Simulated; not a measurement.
Crystal: CoS.

```
Co S
1.0
     3.45552    0.00000    0.00000
    -1.72776    2.99257    0.00000
     0.00000    0.00000    6.74484
Co S
2 2
Direct
  0.00000 0.00000 0.00000
  0.00000 0.00000 0.50000
  0.66667 0.33333 0.25000
  0.66667 0.33333 0.75000
```

Measurements of this composition are mostly on another form, of space group No. 194.

The cell isn't the ideal one: another cell of the same crystal, with 4 atoms.

Base run:

* Program: an electronic-structure code
* Functional: PBE
* Potentials or basis: built-in PAW
* Cutoff: 420 eV
* Density cutoff: 1680 eV
* k mesh: 9 × 9 × 4
* Occupations: fermi-dirac, width 0.05 eV
* Spin: collinear spin, antiferromagnetic start
* Starting moments: [2.0, -2.0, 0.0, 0.0] μB
* Hubbard terms: Co d U = 3 eV

Its results: band gap on the k mesh none (metal or under the smearing width); pressure -7.8 GPa; net moment 0.00 μB per cell; site moments Co +2.43, -2.43; S -0.00 μB; largest force 0.085 eV/Å.

Problem. The run is repeated on the same cell with these changes: hubbard terms from Co d U = 3 eV to none; hubbard projectors from ortho-atomic (the default) to none. What comes out?

Solution. Band gap on the k mesh none (metal or under the smearing width); pressure -15.2 GPa; net moment 0.00 μB per cell; site moments Co +2.10, -2.10; S +0.00 μB; largest force 0.026 eV/Å.

Caveats: the density of states is complete only up to the lowest level of the last band computed; the magnetic or orbital state may not be the lowest (some runs).

Not every run made on this cell is shown here.

Time and hardware: of two timed runs behind this (inputs of 4 atoms), the shorter took 70 s of wall time and the longer 2.9 min, on 2 threads of AMD EPYC 9R45 (Zen 5). Launch command: `dft run input.yaml --threads 2 --pin off --max-ram 5632MiB --backend cpu --events-out ev --progress --plain --runs-dir out`. The hosts were shared with other jobs. The program was a development build.
